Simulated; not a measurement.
Input

```yaml
crystal:
  lattice:
    - [2.4123062323, 0.0, 0.0]
    - [0.0, 2.4123062323, 0.0]
    - [0.0, 0.0, 2.4123062323]
  atoms:
    - { symbol: Fe, position: [0.0, 0.0, 0.0], spin: 2.92 }
hamiltonian:
  xc: r2scan
  pseudopotentials:
    kind: paw
    paw:
      Fe: "pseudopotentials/Fe.paw"
basis:
  ecutwfc: 500
  fft_grid_basis: typed
kpoints:
  mp_grid: { grid: [21, 21, 21], shift: [0, 0, 0] }
magnetization:
  spin_polarized: true
scf:
  occupations: { method: fermi_dirac, width: 0.05 }
```

Output

```
Engine: dft, x86_64-unknown-linux-gnu
Pseudopotentials: kind: paw
Pseudopotential: Fe, paw, valence charge 16, recommended cutoff 500 eV (meta_gga) 
Functional definition: r2SCAN
  parameter k0 = 0.174
  parameter k1 = 0.065
  parameter a1 = 4.9479
  exchange = r2scan_x(k0 = k0, k1 = k1, a1 = a1)
  correlation = r2scan_c
Crystal: 1 atoms, lattice volume = 14.038 Å³
Basis set: ecut = 500 eV, 365 PW (Γ), exchange–correlation on 72×72×72 points (64 copies of the dense FFT grid, shifted against one another)
Bands: 14, of which v1, the nominal top of the filled ones, is band 8 counted from 1 (7 counted from 0)
Symmetry: 48 space group operations
Space group: Pm-3m (ITA 221), of the structure as read, at distance tolerance 2.4e-5 Å
Magnetic group: BNS 221.92 (UNI 1594), of the structure as read, at distance tolerance 2.4e-5 Å
k-points: 286 of 9261
Non-local potential: Fe, projectors of the file, l = 0: 3, l = 1: 2, l = 2: 3, l = 3: 1
PAW form: soft (Blöchl's): semilocal exchange-correlation on the pseudo side does not see the compensation charge
PAW frozen core: Fe, regenerated for the run's functional (the file was generated under x = pbe(κ = 0.804, μ = 0.2195149727645171), c = pbe(β = 0.06672455060314922))
PAW one-centre angular grid: Fe, 590 points (default); XC on 160 Gauss nodes
Initial density: superposition of atomic densities (chi_scale 0.1, normalization cell)
Starting moments: Σ|m| = 2.92 μB on 1 of 1 site
Initial wavefunctions: pseudopotential atomic-orbital guess
Functional: x = r2scan, c = r2scan; τ floored in thin density (d = 2e-4 eV/Å³)
iter 1 solved again at ethr=1.78e-3 eV; its pass at ethr=3.10e-3 eV (dr2=2.84e-1 eV) is discarded
SCF iter   1: F=—  HF=-4484.382909 eV  |F-HF|=—  |Δ(HF+E_count)|=         —  Δρ=7.05e-2 (↑1.80e-2 ↓7.05e-2)  dr2=2.50e-1  dr2_τ=4.65e-3  dr2_m=2.44e-1  M=2.947 μB ∫|m|=2.996 μB  β_m=1.00  ethr=1.78e-3  ⟨swp⟩=2.5  Hψ=56627  notcnv=0
Mixer restart at iter 1: flushing history
SCF iter   2: F=—  HF=-4484.668991 eV  |F-HF|=—  |Δ(HF+E_count)|=         —  Δρ=4.09e-2 (↑2.29e-2 ↓4.09e-2)  dr2=3.01e-1  dr2_τ=2.67e-3  dr2_m=2.85e-2  M=2.923 μB ∫|m|=3.016 μB  β_m=1.00  ethr=1.56e-3  ⟨swp⟩=3.1  Hψ=18574  notcnv=0  defer=7
Mixer restart at iter 2: flushing history
SCF iter   3: F=—  HF=-4485.781364 eV  |F-HF|=—  |Δ(HF+E_count)|=    1.11e0  Δρ=1.09e-1 (↑1.09e-1 ↓7.38e-2)  dr2=3.18e0  dr2_τ=4.55e-3  dr2_m=4.21e-2  M=2.888 μB ∫|m|=3.038 μB  β_m=1.00  ethr=3.13e-4  ⟨swp⟩=3.2  Hψ=22593  notcnv=0  defer=595
SCF iter   4: F=—  HF=-4485.043069 eV  |F-HF|=—  |Δ(HF+E_count)|=   7.38e-1  Δρ=1.12e-2 (↑1.12e-2 ↓8.47e-3)  dr2=1.03e-2  dr2_τ=1.10e-2  dr2_m=8.67e-3  M=2.913 μB ∫|m|=3.047 μB  β_m=1.00  ethr=3.13e-4  ⟨swp⟩=3.7  Hψ=23086  notcnv=0  defer=583  κ⁻¹=1.0e0(r=1)
SCF iter   5: F=—  HF=-4485.084500 eV  |F-HF|=—  |Δ(HF+E_count)|=   4.14e-2  Δρ=5.77e-3 (↑5.77e-3 ↓3.63e-3)  dr2=9.93e-3  dr2_τ=8.47e-5  dr2_m=2.51e-4  M=2.925 μB ∫|m|=3.066 μB  β_m=1.00  ethr=6.41e-5  ⟨swp⟩=2.1  Hψ=19118  notcnv=0  defer=619  κ⁻¹=6.7e-3(r=2)
SCF iter   6: F=—  HF=-4485.099234 eV  |F-HF|=—  |Δ(HF+E_count)|=   1.47e-2  Δρ=3.04e-3 (↑2.96e-3 ↓3.04e-3)  dr2=3.91e-3  dr2_τ=3.39e-5  dr2_m=8.02e-6  M=2.921 μB ∫|m|=3.066 μB  β_m=1.00  ethr=6.21e-5  ⟨swp⟩=2.0  Hψ=10834  notcnv=0  defer=619  κ⁻¹=1.8e-4(r=3)
SCF iter   7: F=—  HF=-4485.112615 eV  |F-HF|=—  |Δ(HF+E_count)|=   1.34e-2  Δρ=1.25e-3 (↑8.73e-4 ↓1.25e-3)  dr2=3.89e-4  dr2_τ=4.64e-6  dr2_m=2.60e-5  M=2.911 μB ∫|m|=3.060 μB  β_m=1.00  ethr=2.44e-5  ⟨swp⟩=2.3  Hψ=13312  notcnv=0  defer=619  κ⁻¹=3.4e-5(r=4)
SCF iter   8: F=—  HF=-4485.115075 eV  |F-HF|=—  |Δ(HF+E_count)|=   2.46e-3  Δρ=2.27e-4 (↑2.27e-4 ↓1.69e-4)  dr2=6.38e-6  dr2_τ=1.04e-7  dr2_m=8.51e-7  M=2.904 μB ∫|m|=3.055 μB  β_m=1.00  ethr=2.43e-6  ⟨swp⟩=2.1  Hψ=13589  notcnv=0  defer=619  κ⁻¹=1.3e-6(r=5)
SCF iter   9: F=—  HF=-4485.115190 eV  |F-HF|=—  |Δ(HF+E_count)|=   1.15e-4  Δρ=1.22e-4 (↑1.22e-4 ↓1.19e-4)  dr2=2.10e-6  dr2_τ=3.77e-8  dr2_m=3.27e-7  M=2.903 μB ∫|m|=3.054 μB  β_m=1.00  ethr=3.99e-8  ⟨swp⟩=2.0  Hψ=12370  notcnv=0  defer=619  κ⁻¹=1.8e-7(r=6)
SCF iter  10: F=—  HF=-4485.115242 eV  |F-HF|=—  |Δ(HF+E_count)|=   5.16e-5  Δρ=3.37e-5 (↑3.34e-5 ↓3.37e-5)  dr2=1.13e-7  dr2_τ=6.90e-9  dr2_m=2.67e-8  M=2.902 μB ∫|m|=3.053 μB  β_m=1.00  ethr=1.31e-8  ⟨swp⟩=2.0  Hψ=12651  notcnv=0  defer=619  κ⁻¹=1.9e-8(r=7)
SCF iter  11: F=—  HF=-4485.115245 eV  |F-HF|=—  |Δ(HF+E_count)|=   3.34e-6  Δρ=1.79e-5 (↑1.79e-5 ↓1.71e-5)  dr2=3.68e-8  dr2_τ=1.57e-9  dr2_m=3.70e-9  M=2.902 μB ∫|m|=3.053 μB  β_m=1.00  ethr=7.09e-10  ⟨swp⟩=2.0  Hψ=12669  notcnv=0  defer=619  κ⁻¹=3.0e-9(r=8)
SCF iter  12: F=—  HF=-4485.115247 eV  |F-HF|=—  |Δ(HF+E_count)|=   1.15e-6  Δρ=4.55e-6 (↑3.29e-6 ↓4.55e-6)  dr2=3.02e-9  dr2_τ=8.41e-11  dr2_m=3.19e-10  M=2.902 μB ∫|m|=3.053 μB  β_m=1.00  ethr=2.30e-10  ⟨swp⟩=2.0  Hψ=12532  notcnv=0  defer=619  κ⁻¹=1.1e-7(r=8)
SCF iter  13: F=-4485.115247 eV  HF=-4485.115247 eV  |F-HF|=1.95e-9  |Δ(HF+E_count)|=   5.16e-8  Δρ=1.16e-6 (↑8.23e-7 ↓1.16e-6)  dr2=1.32e-10  dr2_τ=3.53e-12  dr2_m=6.20e-11  M=2.901 μB ∫|m|=3.053 μB  ethr=1.89e-11  ⟨swp⟩=1.2  Hψ=23112  notcnv=0
SCF 1 converged in 13 iterations: F = -4485.115247 eV  dr2 = 1.32e-10
this state was not tested for a lower state beside it, because the mixer in use, unlike msr1, does not test its closes by its own steps (another_mixer; see scf.mixing.algorithm and scf.lower_state_search)
SCF converged after 13 iterations
Magnetization: 2.9015 μB (9.4507 up, 6.5493 down)
Absolute magnetization: 3.0526 μB (∫|ρ↑−ρ↓|, with the PAW one-centre terms)
Spin contamination: 0.0799 ħ² per cell (⟨S²⟩ above its minimum at these occupations)
Per-site moments (μB) at R_I (Å): [(2.925753245643198, 0.9950763208237501)]
Free energy (F): -4485.115247 eV
Harris-Foulkes:  -4485.115247 eV  (|F-HF|=1.95e-9)
Internal energy: -4485.108555 eV  (E = F + TS)
E sigma→0 (E₀):  -4485.111901 eV
Entropy (-TS):   -0.006692 eV (-6.692 meV/atom)
Fermi energy:    14.580114 eV
--- Per-component energies (eV) ---
  E_band       = -296.573521
  E_kinetic    = 347.898353
  E_local      = -2405.614955  (includes V_loc(G=0)·N_el)
  E_nonlocal   = 227.219165
  E_hartree    = 1007.267932
  E_xc         = -111.450573
  E_vxc        = -165.720122  (∫ρ·V_xc dr)
  E_paw        = -1382.264461  (= ΣΔE_a)
  E_vpaw       = -327.022288  (= ΣTr[D̂ρ^β])
  E_aug_tail   = 0.000288  (compensation charges beyond the density's cutoff)
  E_vtau       = 12.130765  (kinetic-family band-sum trace: ∫τ·v_τ [+ j·A + Jᵃ·Aᵃ] dr)
  E_ewald      = -2167.874829
  E_core_change = -0.289475  (= ΣΔE_core)
  E_smearing   = -0.006692  (= −TS)
  E_closure    = -0.000000  (closes the sum)
  Σ components = -4485.115247   (vs F -4485.115247, Δ=0.00e0)
```

Launched by

```sh
dft run input.yaml --threads 1 --pin off --max-ram 3584MiB --backend cpu --events-out ev --progress --plain --runs-dir out
```

On 1 thread of Intel(R) Xeon(R) Platinum 8259CL CPU @ 2.50GHz (Skylake/Cascade Lake) (shared host) this took about 33 s of wall time and 33 s of CPU time.
